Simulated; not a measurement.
WSi2N4 (MoSi2N4-type monolayer): an output whose functional has been blanked. The cell was relaxed with r2SCAN and then strained, so it isn't that functional's minimum.

```cif
data_structure
_symmetry_space_group_name_H-M 'P 1'
_symmetry_Int_Tables_number 1
_cell_length_a 2.8958
_cell_length_b 2.8958
_cell_length_c 37.7608
_cell_angle_alpha 90.000
_cell_angle_beta 90.000
_cell_angle_gamma 120.000
_cell_volume 274.22
loop_
_atom_site_label
_atom_site_type_symbol
_atom_site_fract_x
_atom_site_fract_y
_atom_site_fract_z
_atom_site_occupancy
W1 W 0.00000 0.00000 0.34427 1
N1 N 0.33333 0.66667 0.37741 1
N2 N 0.33333 0.66667 0.31114 1
Si1 Si 0.33333 0.66667 0.42336 1
Si2 Si 0.33333 0.66667 0.26519 1
N3 N 0.66667 0.33333 0.43641 1
N4 N 0.66667 0.33333 0.25214 1
```
Periodic in the plane only; c spans the vacuum.

```
Pseudopotential: W, paw, valence charge 14, recommended cutoff 420 eV
Pseudopotential: N, paw, valence charge 5, recommended cutoff 420 eV
Pseudopotential: Si, paw, valence charge 4, recommended cutoff 420 eV
Crystal: 7 atoms, lattice volume = 274.224 Å³
Basis set: ecut = 420 eV, 5347 PW (Γ)
Bands: 26, of which v1, the nominal top of the filled ones, is band 21 counted from 1 (20 counted from 0)
Symmetry: 12 space group operations
Space group: P-6m2 (ITA 187)
k-points: 7 of 36 (time reversal used)
[warm-up without exact exchange]
SCF 1 stopped early in 5 iterations: F = -13198.909668 eV  dr2 = 3.24e-5
[exact exchange on]
preconditioner: auto → none  [insulator: Δε(μ)=2.723 eV  ℏωp=13.1 eV]
SCF 2 stopped early in 7 iterations: F = -13200.785575 eV  dr2 = 1.19e-6
hybrid outer 1: dexx = +1.602e-2 eV, tail = 2.48e-5 eV
SCF 3 converged in 5 iterations: F = -13200.785421 eV  dr2 = 8.17e-10
hybrid outer 2: dexx = +4.501e-7 eV, tail = 7.88e-9 eV, Δε = 3.39e-3 eV, ΔF = 4.25e-3 eV/Å
NSCF: frozen V_eff on 3 k-points
hybrid SCF converged: 2 outer / 12 inner (+5 warm-up)
Free energy (F): -13200.785421 eV
Fermi energy:    -5.528938 eV
--- Per-component energies (eV) ---
  E_band       = -931.752871
  E_kinetic    = 1077.629109
  E_local      = -151784.226735
  E_nonlocal   = 225.555348
  E_hartree    = 75237.152153
  E_xc         = -500.613014
  E_vxc        = -515.893909
  E_exx        = -108.442769
  E_paw        = -10113.803054
  E_vpaw       = -192.234518
  E_ewald      = 72769.092826
  E_core_change = -3.129658
--- Forces (eV/Å), atoms counted from 1 ---
  atom   1  W       0.00000      0.00000      0.00000
  atom   2  N       0.00000      0.00000    -0.29293
  atom   3  N       0.00000      0.00000      0.29293
  atom   4  Si      0.00000      0.00000    -0.02185
  atom   5  Si      0.00000      0.00000      0.02185
  atom   6  N       0.00000      0.00000    -0.02903
  atom   7  N       0.00000      0.00000      0.02903
--- 2D stress c σ (N/m, compression-positive) ---
       -2.400776       0.000000       0.000000
        0.000000      -2.400776       0.000000
        0.000000       0.000000       0.000000
  P = ½ c Tr σ = -2.4008 N/m
--- Band table (eV; the first three rows and the last of 7) ---
  k-point 0: bands = […, -10.0281, -10.0281, -8.6920, -8.6920, -8.6626, -5.5289, -1.7793, -1.7793, -0.9111, -0.9111, …]
  k-point 1: bands = […, -9.9657, -9.7737, -9.2689, -9.2339, -8.5242, -6.2791, -1.9174, -1.7475, -0.9965, -0.1328, …]
  k-point 2: bands = […, -10.5138, -10.1041, -9.5228, -8.7230, -8.4792, -7.1472, -1.5216, -1.4667, -1.2226, -0.4372, …]
  k-point 6: bands = […, -11.5055, -11.1893, -9.4813, -8.9323, -8.5734, -5.8284, -2.8300, 0.2373, 0.6999, 0.9829, …]
```

Levels at the listed points, from bands.tsv (eV from the Fermi energy, bands near the gap, counted from 0):
```tsv
# k_distance	band_16	band_17	band_18	band_19	band_20	band_21	band_22	band_23	band_24
# fermi_ev = -5.528938
# [0, 0, 0] at k_distance = 0.000000
# [0.5, 0, 0] at k_distance = 1.252715
# [0.3333333333, 0.3333333333, 0] at k_distance = 1.975970
# levels_relative_to = fermi_ev
0.000	-4.499	-3.163	-3.163	-3.134	0.000	3.750	3.750	4.618	4.618
1.253	-4.942	-3.651	-2.721	-2.718	-1.449	3.165	3.718	5.042	5.065
1.976	-5.660	-3.952	-3.403	-3.044	-0.300	2.699	5.766	6.229	6.512
```
In order the rows are Γ, M, K.

Q: Which functional gave these numbers?
A. HSE06
B. PBE
C. Hartree-Fock
D. PBE0

A: A. HSE06. The exchange loop and the term E_exx show exact exchange. HSE06 gives an indirect gap of 2.70 eV, from Γ to K; the least direct gap is 3.00 eV at K. Among hybrids the size of the gap and of E_exx follows the share and range of exact exchange. The stress of a hybrid is loosely converged here. Within one family of functionals the choice rests on the size of the gap and stress, not on a line of the log.

Wall time 22 s on 1 × NVIDIA H100 80GB HBM3 with 2 threads of AMD EPYC 7R13 Processor (Zen 3), on a shared host, load about 1.9 per core; peak host memory 3.2 GiB.

Note: simulated data, non-magnetic, for a generated structure that need not be the stable one.

Spin-orbit coupling is left out, which matters wherever the heavy atoms make up the band edges.

The meshes of the hybrids are coarse, so their gaps aren't converged to the digits shown.
